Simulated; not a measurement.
Level of theory: DFT PBE, scalar-relativistic, plane waves, PAW. Cutoff 420 eV, Γ-centred meshes of about 0.25 Å⁻¹ or finer for metals and 0.3 Å⁻¹ for insulators (2π included), Gaussian smearing. No spin polarisation.

These are static total energies at zero pressure.

Compare these two cells of CdSb₂O₄, each relaxed at this level.

A.

```
Cd Sb O
1.0
     7.16495    0.00000    0.00000
     0.00000   10.05044    0.00000
     0.00000    0.00000    3.39443
Cd Sb O
2 4 8
Direct
  0.50000 0.50000 0.00000
  0.00000 0.00000 0.00000
  0.11270 0.70600 0.50000
  0.88730 0.29400 0.50000
  0.61270 0.79400 0.50000
  0.38730 0.20600 0.50000
  0.69600 0.69009 0.00000
  0.30400 0.30991 0.00000
  0.60126 0.36086 0.50000
  0.39874 0.63914 0.50000
  0.19600 0.80991 0.00000
  0.80400 0.19009 0.00000
  0.89874 0.86086 0.50000
  0.10126 0.13914 0.50000
```

B.

```
Cd Sb O
1.0
     5.59747   -1.70729    0.00000
     5.59747    1.70729    0.00000
    -2.69529    0.00000    6.27042
Cd Sb O
1 2 4
Cartesian
  -1.3476 0.0000 3.1352
  6.7093 0.0000 4.7919
  1.7903 0.0000 1.4785
  8.6014 0.0000 1.1405
  2.6349 0.0000 3.3092
  -0.1017 0.0000 5.1300
  5.8647 0.0000 2.9612
```

Question: Which would you expect to be lower, and how large is the difference?

Answer: They are level within the accuracy (2 meV/atom apart, with A the lower in these runs). A has space group Pbam (No. 55), 17.5 Å³/atom and a gap of 2.33 eV on its mesh; B has space group C2/m (No. 12), 17.1 Å³/atom and a gap of 2.10 eV. Counting O atoms around Cd and Sb (those within 1.25 times the shortest such distance or 1.15 times the sum of covalent radii), A has Cd 6, Sb 4 and B has Cd 6, Sb 3. In A, around Cd lie 6 O at 2.32–2.37 Å; Sb has 4 O at 2.08–2.18 Å; around O on its first site lie 2 Sb at 2.08 Å and 1 Cd at 2.37 Å; 1 more site not described. In B, Cd has 6 O at 2.35–2.36 Å; Sb is surrounded by 3 O at 2.02–2.12 Å; O on its first site has 2 Sb at 2.12 Å and 1 Cd at 2.35 Å; 1 more site not described. Both come from trial cells of a structure search.

No dispersion correction is applied, so the spacing and binding between layers, chains or molecules are poorly described (C2/m), and this can change margins and order among such cells. These runs have no spin–orbit coupling, which can matter for Sb. Kohn–Sham gaps at this level usually fall short of measured ones. The missing spin–orbit coupling can work the other way here. With atoms moved at random, A and B came back.

Wall time of the runs, where recorded: PBE cell relaxation (2 runs, 7 to 14 atoms), 3.6 to 4.2 min each on one thread; PBE phonon run, 19 min on 3 threads. They ran on Intel Xeon 6975P-C (Granite Rapids). Launch command of the longest: `dft run input.yaml --threads 3 --pin off --max-ram 7680MiB --backend cpu --events-out ev --progress --plain --runs-dir out`. The times give a sense of scale, and aren't a controlled comparison. The hosts were shared, so the times are rough. The program was a development build.
